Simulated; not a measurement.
An input:

```yaml
crystal:
  lattice:
    - [2.7368407205, 0.0, 0.0]
    - [-1.3684203603, 2.37017359, 0.0]
    - [0.0, 0.0, 4.8570644314]
  atoms:
    - { symbol: W, position: [0.3333333333, 0.6666666667, 0.25] }
    - { symbol: W, position: [0.6666666667, 0.3333333333, 0.75] }
hamiltonian:
  xc: lda
  pseudopotentials:
    kind: paw
    paw:
      W: "pseudopotentials/W.paw"
basis:
  ecutwfc: 420
  fft_grid_basis: typed
kpoints:
  mp_grid: { grid: [22, 22, 11], shift: [0, 0, 0] }
magnetization:
  spin_polarized: false
scf:
  occupations: { method: fermi_dirac, width: 0.1 }
output:
  write_density: true
  write_potential: true
  elf: true
  volumetric_format: npy
```

Output

```
Warning: the record states the generating functional pbe (its physics header spells it `PBE`), which answers neither for hamiltonian.xc's functional nor for the lda family's — results may be inconsistent (PPs are generated against a specific XC)
Engine: dft, aarch64-unknown-linux-gnu
Pseudopotentials: kind: paw
Pseudopotential: W, paw, valence charge 14, recommended cutoff 420 eV (normal) 
Functional definition: SPW92
  exchange = slater_x
  correlation = pw_c
Crystal: 2 atoms, lattice volume = 31.507 Å³
Basis set: ecut = 420 eV, 635 PW (Γ)
Bands: 18, of which v1, the nominal top of the filled ones, is band 14 counted from 1 (13 counted from 0)
Symmetry: 24 space group operations
Space group: P63/mmc (ITA 194), of the structure as read, at distance tolerance 3.2e-5 Å
k-points: 312 of 5324
Non-local potential: W, projectors of the file, l = 0: 3, l = 1: 2, l = 2: 2, l = 3: 1
PAW form: soft (Blöchl's): semilocal exchange-correlation on the pseudo side does not see the compensation charge
PAW frozen core: W, regenerated for the run's functional, and the local potential with it (the file was generated under x = pbe(κ = 0.804, μ = 0.2195149727645171), c = pbe(β = 0.06672455060314922))
PAW one-centre angular grid: W, 590 points (default); XC on 64 Gauss nodes
Initial density: superposition of atomic densities (neutral atoms: chi_scale 0, normalization atom), corrected by the library's trained network
Initial wavefunctions: pseudopotential atomic-orbital guess
Functional: x = slater, c = lda
SCF iter   1: F=—  HF=-20258.712236 eV  |F-HF|=—  |Δ(HF+E_count)|=         —  Δρ=9.88e-3  dr2=2.87e-2  ethr=1.77e-3  ⟨swp⟩=5.0  Hψ=24559  notcnv=0
SCF iter   2: F=—  HF=-20258.706399 eV  |F-HF|=—  |Δ(HF+E_count)|=   5.84e-3  Δρ=6.27e-3  dr2=1.18e-2  ethr=1.03e-4  ⟨swp⟩=1.0  Hψ=8112  notcnv=0
SCF iter   3: F=—  HF=-20258.702403 eV  |F-HF|=—  |Δ(HF+E_count)|=   4.00e-3  Δρ=6.65e-4  dr2=1.01e-4  ethr=4.20e-5  ⟨swp⟩=2.0  Hψ=7538  notcnv=0
SCF iter   4: F=—  HF=-20258.702376 eV  |F-HF|=—  |Δ(HF+E_count)|=   2.68e-5  Δρ=1.33e-4  dr2=3.97e-6  ethr=3.61e-7  ⟨swp⟩=2.4  Hψ=10427  notcnv=0
SCF iter   5: F=—  HF=-20258.702375 eV  |F-HF|=—  |Δ(HF+E_count)|=   9.74e-7  Δρ=2.55e-5  dr2=1.23e-7  ethr=1.42e-8  ⟨swp⟩=2.3  Hψ=8764  notcnv=0
SCF iter   6: F=-20258.702375 eV  HF=-20258.702375 eV  |F-HF|=1.60e-10  |Δ(HF+E_count)|=   1.17e-8  Δρ=2.37e-6  dr2=8.90e-10  ethr=3.57e-10  ⟨swp⟩=2.9  Hψ=14928  notcnv=0
SCF 1 converged in 6 iterations: F = -20258.702375 eV  dr2 = 8.90e-10
SCF converged after 6 iterations
Free energy (F): -20258.702375 eV
Harris-Foulkes:  -20258.702375 eV  (|F-HF|=1.60e-10)
Internal energy: -20258.634232 eV  (E = F + TS)
E sigma→0 (E₀):  -20258.668304 eV
Entropy (-TS):   -0.068143 eV (-34.071 meV/atom)
Fermi energy:    22.041376 eV
--- Per-component energies (eV) ---
  E_band       = -165.285328
  E_kinetic    = 903.342121
  E_local      = -1212.508930  (includes V_loc(G=0)·N_el)
  E_nonlocal   = 13.823610
  E_hartree    = 434.551344
  E_xc         = -530.524270
  E_vxc        = -478.455994  (∫ρ·V_xc dr)
  E_paw        = -16619.574161  (= ΣΔE_a)
  E_vpaw       = -260.589128  (= ΣTr[D̂ρ^β])
  E_aug_tail   = -0.000130  (compensation charges beyond the density's cutoff)
  E_ewald      = -3248.310123
  E_core_change = 0.566306  (= ΣΔE_core)
  E_smearing   = -0.068143  (= −TS)
  E_closure    = 0.000000  (closes the sum)
  Σ components = -20258.702375   (vs F -20258.702375, Δ=0.00e0)
--- Band table (eV; the first three rows and the last of 312) ---
  k-point 0: bands = ["-51.5639", "-51.4748", "-16.4080", "-15.3323", "-15.1560", "-15.1560", "-15.0463", "-15.0463", "12.8041", "15.9706", "20.2695", "21.5244", "21.5244", "22.0176", "22.1429", "22.1429", "24.0609", "24.0609"]
  k-point 1: bands = ["-51.5621", "-51.4767", "-16.3876", "-15.3556", "-15.1537", "-15.1537", "-15.0485", "-15.0485", "12.8885", "15.9557", "20.2334", "21.5104", "21.5104", "21.8175", "22.1084", "22.1084", "24.1433", "24.1433"]
  k-point 2: bands = ["-51.5569", "-51.4820", "-16.3276", "-15.4232", "-15.1473", "-15.1473", "-15.0550", "-15.0550", "13.1353", "15.8980", "20.1347", "21.3175", "21.4808", "21.4808", "22.0142", "22.0142", "24.3730", "24.3730"]
  k-point 311: bands = ["-51.3831", "-51.3823", "-16.1808", "-16.1798", "-16.0084", "-15.9740", "-15.5058", "-15.4987", "18.2956", "18.3061", "19.0643", "19.2764", "20.6644", "20.7132", "22.5727", "22.8609", "26.5473", "26.6777"]
```

Time and hardware: the run behind this (2 atoms in its input) needed 4.6 s of wall time on 2 threads (processor not recorded). The program was a development build.
